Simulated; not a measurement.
**Cr started in the widest void in diamond, 65 atoms, charge +3**

All numbers below come from an electronic-structure code, DFT, PBEsol, PAW, plane waves.

Command:

```sh
dft run in.yaml --threads 7 --pin off --max-ram 13300MiB --runs-dir r --events-out ev --progress --plain
```

The input less its lattice and atoms (starting moments on atoms near the defect: 1 μB in all):

```yaml
crystal:
  symmetry: { detect: false }
kpoints:
  mp_grid: { grid: [1, 1, 1], shift: [0.25, 0.25, 0.25] }
hamiltonian:
  xc: pbesol
total_charge: 3
magnetization:
  spin_polarized: true
scf:
  occupations: { method: fermi_dirac, width: 0.01 }
relax:
  f_tol: 0.03
  max_steps: 80
  escape_saddle: false
  adjacent_minimum: "off"
output:
  forces: true
  eigenvalues: true
  populations: true
  charged_corrections: { epsilon: 5.7 }
```

Start:

```
C Cr
1.0
     7.10761    0.00000    0.00000
     0.00000    7.10761    0.00000
     0.00000    0.00000    7.10761
C Cr
64 1
Direct
  0.99808 0.00151 0.00417
  0.00244 0.99913 0.49757
  0.00055 0.50116 0.00128
  0.00170 0.49725 0.50122
  0.50202 0.99681 0.99894
  0.50234 0.99882 0.50432
  0.50512 0.49544 0.99908
  0.50026 0.50362 0.50191
  0.12472 0.12316 0.12493
  0.12897 0.12585 0.62776
  0.12556 0.61789 0.12471
  0.12638 0.63114 0.62558
  0.62219 0.12294 0.12304
  0.62407 0.12623 0.62736
  0.62749 0.62106 0.12385
  0.62091 0.62303 0.62375
  0.24926 0.25281 0.99904
  0.25572 0.25275 0.50164
  0.25199 0.74997 0.00660
  0.25135 0.75573 0.49570
  0.75066 0.24925 0.99853
  0.75125 0.25327 0.50252
  0.74790 0.75017 0.00321
  0.75297 0.75246 0.50044
  0.37558 0.37557 0.12452
  0.37900 0.37188 0.62470
  0.37084 0.87509 0.12734
  0.37756 0.88114 0.62306
  0.87204 0.37722 0.12526
  0.87442 0.37151 0.62576
  0.87250 0.87420 0.12582
  0.87582 0.87726 0.61994
  0.25157 0.00018 0.24925
  0.24763 0.99936 0.74731
  0.24920 0.50241 0.24659
  0.25182 0.50325 0.74659
  0.74799 0.00192 0.24606
  0.75016 0.00604 0.75066
  0.74965 0.50368 0.25006
  0.74924 0.50441 0.75138
  0.37257 0.12818 0.37522
  0.37377 0.12544 0.87787
  0.37603 0.62570 0.37119
  0.37017 0.62646 0.87460
  0.87274 0.12582 0.37415
  0.88009 0.12692 0.87358
  0.87624 0.62443 0.37687
  0.87386 0.62330 0.87370
  0.99912 0.25101 0.25299
  0.99971 0.24532 0.74747
  0.00036 0.75001 0.25241
  0.99976 0.75519 0.74985
  0.50021 0.24744 0.25124
  0.49692 0.25681 0.74668
  0.49670 0.74873 0.25269
  0.50150 0.74959 0.74613
  0.12251 0.38333 0.37842
  0.12648 0.37433 0.87750
  0.12372 0.87204 0.37223
  0.12287 0.87180 0.87382
  0.62566 0.37376 0.37369
  0.62939 0.37333 0.87548
  0.62883 0.87258 0.37273
  0.62299 0.87197 0.87672
  0.37451 0.37849 0.37571
```

Steps:

```json
{"step": "start", "energy less the first (eV)": "0.000", "largest force component (eV/Å)": "9.633"}
{"step": "1", "energy less the first (eV)": "-7.225", "largest force component (eV/Å)": "5.472"}
{"step": "2", "energy less the first (eV)": "-9.933", "largest force component (eV/Å)": "1.912"}
{"step": "3", "energy less the first (eV)": "-10.116", "largest force component (eV/Å)": "1.247"}
{"step": "4", "energy less the first (eV)": "-10.166", "largest force component (eV/Å)": "2.956"}
{"step": "5", "energy less the first (eV)": "-10.434", "largest force component (eV/Å)": "0.928"}
{"step": "6", "energy less the first (eV)": "-10.523", "largest force component (eV/Å)": "0.331"}
{"step": "7", "energy less the first (eV)": "-10.533", "largest force component (eV/Å)": "0.245"}
{"step": "8", "energy less the first (eV)": "-10.535", "largest force component (eV/Å)": "0.085"}
{"step": "9", "energy less the first (eV)": "-10.536", "largest force component (eV/Å)": "0.043"}
{"step": "10", "energy less the first (eV)": "-10.537", "largest force component (eV/Å)": "0.034"}
{"step": "11", "energy less the first (eV)": "-10.537", "largest force component (eV/Å)": "0.004"}
```

A structure on the way, about -9.93 eV from the start:

```
C Cr
1.0
     7.10761    0.00000    0.00000
     0.00000    7.10761    0.00000
     0.00000    0.00000    7.10761
C Cr
64 1
Direct
  0.00015 0.00097 0.99970
  0.99871 0.99873 0.50014
  0.99689 0.50114 0.99664
  0.99741 0.50346 0.49997
  0.50003 0.99883 0.99876
  0.50397 0.99505 0.50349
  0.50052 0.50377 0.99699
  0.51515 0.50619 0.51868
  0.12508 0.12633 0.12513
  0.11755 0.11832 0.63123
  0.11467 0.63480 0.11450
  0.12496 0.62634 0.62482
  0.63201 0.11813 0.11720
  0.62700 0.12406 0.62702
  0.62489 0.62667 0.12482
  0.63207 0.63097 0.63151
  0.24766 0.25024 0.99914
  0.25177 0.23437 0.52808
  0.24931 0.75378 0.99596
  0.24536 0.75505 0.49970
  0.75200 0.25011 0.99761
  0.75668 0.24474 0.50256
  0.74969 0.75027 0.99956
  0.75118 0.75105 0.49959
  0.36616 0.38791 0.10842
  0.36749 0.36144 0.65047
  0.37512 0.87816 0.12097
  0.37526 0.87368 0.62677
  0.87553 0.37672 0.12050
  0.87556 0.37454 0.62622
  0.87401 0.87616 0.12274
  0.87496 0.87539 0.62453
  0.24900 0.99963 0.24907
  0.25124 0.99737 0.75280
  0.23851 0.52541 0.23811
  0.24657 0.50094 0.75439
  0.75293 0.99696 0.25096
  0.75077 0.99924 0.75052
  0.75414 0.50083 0.24633
  0.75222 0.49854 0.75177
  0.38061 0.10743 0.37931
  0.37589 0.12238 0.87779
  0.35517 0.64897 0.35514
  0.37426 0.62837 0.87342
  0.87793 0.12214 0.37591
  0.87472 0.12489 0.87447
  0.87314 0.62834 0.37364
  0.87439 0.62627 0.87420
  0.99937 0.25068 0.24775
  0.99817 0.25025 0.75141
  0.99620 0.75377 0.24916
  0.99993 0.75003 0.74941
  0.52827 0.23451 0.25113
  0.50318 0.24474 0.75732
  0.50000 0.75502 0.24510
  0.49962 0.75165 0.75142
  0.10797 0.38837 0.36611
  0.12072 0.37679 0.87491
  0.12104 0.87820 0.37451
  0.12295 0.87627 0.87389
  0.64995 0.35971 0.36506
  0.62665 0.37485 0.87572
  0.62671 0.87371 0.37525
  0.62487 0.87567 0.87457
  0.37976 0.37921 0.38040
```

End:

```xyz
65
Lattice="7.1076 0.0000 0.0000 0.0000 7.1076 0.0000 0.0000 0.0000 7.1076" Properties=species:S:1:pos:R:3 pbc="T T T"
C     7.1061    0.0110    7.1048
C     7.1074    7.1036    3.5475
C     7.0698    3.5697    7.0685
C     7.0903    3.5714    3.5474
C     3.5487    7.1035    7.1062
C     3.5895    7.0509    3.5882
C     3.5488    3.5714    7.0891
C     3.7739    3.4399    3.7731
C     0.8895    0.9037    0.8883
C     0.8642    0.8635    4.4733
C     0.7772    4.5518    0.7759
C     0.8957    4.4413    4.4262
C     4.4745    0.8635    0.8629
C     4.4725    0.8602    4.4712
C     4.4274    4.4413    0.8945
C     4.4833    4.4659    4.4820
C     1.7541    1.7814    7.0925
C     1.8510    1.6287    3.7281
C     1.7617    5.3733    7.0667
C     1.7474    5.3538    3.5377
C     5.3418    1.7806    0.0028
C     5.4029    1.7264    3.5989
C     5.3188    5.3320    7.1067
C     5.3389    5.3325    3.5502
C     2.5428    2.7818    0.7338
C     2.7153    2.6176    4.6122
C     2.6579    6.2408    0.8600
C     2.6711    6.2012    4.4483
C     6.2084    2.6826    0.8650
C     6.2431    2.6596    4.4598
C     6.2017    6.2380    0.8768
C     6.2260    6.2171    4.4411
C     1.7707    7.1040    1.7695
C     1.7872    7.0926    5.3413
C     1.6101    3.7336    1.6091
C     1.7753    3.5608    5.3481
C     5.3424    7.0928    1.7859
C     5.3464    7.0928    5.3451
C     5.3492    3.5609    1.7741
C     5.3557    3.5437    5.3543
C     2.7037    0.7554    2.7025
C     2.6737    0.8736    6.2386
C     2.4957    4.6188    2.4944
C     2.6571    4.4707    6.2062
C     6.2398    0.8737    2.6724
C     6.2253    0.8927    6.2241
C     6.2073    4.4708    2.6558
C     6.2066    4.4566    6.2053
C     7.0937    1.7815    1.7527
C     0.0040    1.7806    5.3405
C     7.0679    5.3734    1.7604
C     0.0003    5.3320    5.3175
C     3.7285    1.6294    1.8489
C     3.6004    1.7263    5.4019
C     3.5390    5.3538    1.7461
C     3.5515    5.3325    5.3377
C     0.7346    2.7826    2.5406
C     0.8663    2.6826    6.2073
C     0.8612    6.2408    2.6566
C     0.8781    6.2379    6.2005
C     4.6130    2.6177    2.7138
C     4.4613    2.6596    6.2419
C     4.4495    6.2012    2.6698
C     4.4424    6.2171    6.2248
Cr    2.6597    2.7672    2.6594
```

The run converged.

Time: 99 s of wall time on 7 threads of a Neoverse-V2 processor, on a host shared with other runs; peak host memory 1.2 GiB.

How much energy did the relaxation gain, and which atom moved most?

10.54 eV in 11 steps, from a start with small random displacements (neighbours that lie too close to an added atom are first pushed off); atom 8 (C) moved 0.33 Å, the median atom 0.05 Å (drift of the whole cell removed).

The moment started at 1 μB and ended at 1.0 μB; no other spin state is shown. The one k point has no symmetry partners, which can distort the end along one axis.
